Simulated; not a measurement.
The elements of this relaxed trial crystal are hidden behind letters.

```
lattice vectors (Å)
   4.3146    0.0000    0.0000
   0.0000    4.3146    0.0000
   0.0000    0.0000   12.1934
fractional positions
X 0.5000 0.0000 0.6293
X 0.0000 0.5000 0.8874
X 0.5000 0.0000 0.1126
X 0.0000 0.5000 0.3707
Z 0.5000 0.5000 0.2418
Z 0.0000 0.0000 0.5000
Z 0.5000 0.5000 0.7582
Q 0.0000 0.0000 0.0000
```

Theory: DFT PBE, scalar-relativistic, plane waves, PAW. Cutoff 420 eV, Γ-centred 10×10×4 mesh (8-atom cell), Gaussian smearing of 0.10 eV, no spin polarisation.

```
Space group                                : P-4m2 (No. 115)
Conventional cell                          : a = 4.315 Å, c = 12.193 Å
Volume per atom                            : 28.37 Å³
Density                                    : 5.26 g/cm³
Energy over the elements                   : −0.19 eV/atom
Gap on the 10×10×4 mesh of the 8-atom cell : 0 eV (the bands meet within 0.015 eV)
```

Energies are uncorrected and count from the elements' standard states at the same level.

Question: X is a p-block element of period 4, Z is a p-block element of period 5 and Q is a p-block element of period 4. Which elements are they?

Answer: X = Ga, Z = Sb, Q = As, so the formula is Ga4Sb3As. Density times volume gives a mean mass of 5.26 × 28.37/1.6605 = 89.9 u per atom, and this set has 89.9 u. Around Ga on its first site lie 4 Sb at 2.67 Å; Sb on a site of symmetry 2mm is surrounded by 4 Ga at 2.67 Å; around As lie 4 Ga at 2.56 Å; 2 more sites not described. Other sets within the hints have nearly the same mass, so mass alone doesn't settle it; this one was computed.

Spin–orbit coupling, which can matter for Sb, is left out. The zero gap may come from the functional, which often closes small gaps. A structure relaxed within its symmetry needn't be a true minimum.

Wall-clock times with 8 atoms in the input, where recorded: PBE single point, 5.8 s; PBE cell relaxation (2 runs), 37 s to 4.3 min each. They ran on one thread of Intel Xeon Platinum 8488C (Sapphire Rapids). Launch command: `dft run input.yaml --threads 1 --pin off --max-ram 2560MiB --backend cpu --events-out ev --progress --plain --runs-dir out`. This isn't a like-for-like benchmark. The hosts were shared with other jobs. The program was a development build.
